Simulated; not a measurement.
All numbers below come from an electronic-structure code, DFT PBE, scalar-relativistic, plane waves, PAW. All cells share a 420 eV cutoff and Γ-centred k meshes spaced at most about 0.3 Å⁻¹ (about 0.25 or finer for metals, 2π included). No spin polarisation.

All energies are static (0 K, no zero-point motion).

Two forms of Hf₃O were relaxed alike.

A. Space group P-31c (No. 163), trigonal, a = 5.593 Å, c = 10.270 Å. Hf has 2 O at 2.26 Å and 12 Hf at 3.16–3.26 Å; O on a site of symmetry -3 has 6 Hf at 2.26 Å; O on a site of symmetry 32 is surrounded by 6 Hf at 2.26 Å.

B. Space group P6_3/mmc (No. 194), hexagonal, a = 3.246 Å, c = 15.393 Å. Hf on a site of symmetry 3m is surrounded by 3 O at 2.31 Å and 12 Hf at 3.12–3.29 Å; Hf on a site of symmetry -6m2 is surrounded by 12 Hf at 3.12–3.25 Å; O is surrounded by 6 Hf at 2.31 Å.

Question: Which form is favoured at zero pressure, and by what margin per atom?

Answer: A is lower, by 133 meV/atom. A has space group P-31c (No. 163), 17.4 Å³/atom and no gap on its mesh; B has space group P6_3/mmc (No. 194), 17.6 Å³/atom and no gap. Both come from invented guesses.

These runs have no spin–orbit coupling, which can matter for Hf. Cells relaxed within their symmetry can be saddle points.
